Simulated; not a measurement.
A trial cell of TeO₄, before relaxation:

```xyz
5
Lattice="2.7300 -2.7300 0.0000 2.7300 2.7300 0.0000 -1.3828 0.0000 4.4396" Properties=species:S:1:pos:R:3 pbc="T T T"
Te    0.0000    0.0000    0.0000
O    -0.0011    0.0000    1.9668
O     4.0783    0.0000    2.4729
O     1.3650   -1.3650    0.0000
O     1.3650    1.3650    0.0000
```

Level of theory: DFT PBE, scalar-relativistic, plane waves, PAW. Cutoff 420 eV, Gaussian smearing, Γ-centred meshes. Cell and atoms relax first on a coarse mesh, the cell is then made exact in the group found at 0.06 to 0.08 Å, and last on a converged mesh; the steps can't lower the symmetry of their start. No spin polarisation.

A guess keeps its type if space group and coordination stay and the shape of the cell changes little (axis ratios within about 15 %, angles within 6°); the volume may change.

**Question.** Does this structure survive the relaxation?

**Answer.** It keeps its type. The symmetry stays C2/m (No. 12). The volume per atom grows by 9.1 %, from 13.2 to 14.4 Å³. The shortest distance goes from 1.47 Å (O–O) to 1.38 Å (O–O). The end holds O–O pairs (shortest 1.38 Å, as in superoxide). Counting neighbours within 15 % of an atom's shortest distance, the start has O 1/2, Te 6 and the end O 1/2, Te 6.

The last run used an 8×8×8 mesh for its 5-atom cell and Gaussian smearing of 0.10 eV. Spin–orbit coupling, which can matter for Te, is left out. A later test with randomly moved atoms came back to the same energy, though modes that don't fit the test's cell weren't probed.

In counts of neighbours, a slash parts the counts of unlike sites.

Timing: of two of the runs behind this (PBE cell relaxation; inputs of 5 atoms), the shorter took 25 s of wall time and the longer 93 s, on one thread of AMD EPYC 7R43 (Zen 3). Launch command: `dft run input.yaml --threads 1 --pin off --max-ram 2560MiB --backend cpu --events-out ev --progress --plain --runs-dir out`. The hosts were shared with other jobs. The program was a development build.
